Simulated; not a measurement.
# PtTeS: a layer's gap in an electric field

A free-standing slab of PtTeS, 3 atoms in a cell of 3.764 × 3.764 Å, 2.66 Å thick (1T type), built from a prototype, its stability not tested in these runs. The program: PBE+D3(BJ), PAW, 420 eV, 9×9×1 mesh. A field x is applied in the vacuum along the normal, positive from the Te side to the S side, atoms held; the gap is the least over mesh and band path.

```
x (V/Å) gap y (eV)
  -0.20       0.887
   0.10       0.856
   0.20       0.845
   0.35           ?
```

Fit y = E0 + c1 x + c2 x² to the other rows, say what c1 and c2 tell, and predict the missing gap.

As many rows as coefficients, so the curve passes through them. y = 0.8667 − 0.1050 x − 0.01667 x². The linear term, -0.105 eV per V/Å, needs a layer whose two sides differ, so that the two edge states have their centres apart along the normal; the quadratic term, 2 meV at the largest field, is too small for rows at 1 meV to fix. At x = 0.35 the fit asked for gives 0.828 eV. The run gave 0.829 eV, so the fit is 0.001 eV too low, a small miss on the scale of the series. The form still works here, 37 % of the fitted range beyond its end.

Spin-orbit coupling is left out, which matters for the bands of heavy elements. Semilocal functionals give gaps under the measured ones; changes of the gap mostly carry over better.

Timing: 4 timed runs behind this (PBE+D3(BJ) single point; inputs of 3 atoms) took 15 to 16 s of wall time each, on one thread (processor not recorded). The program was a development build.
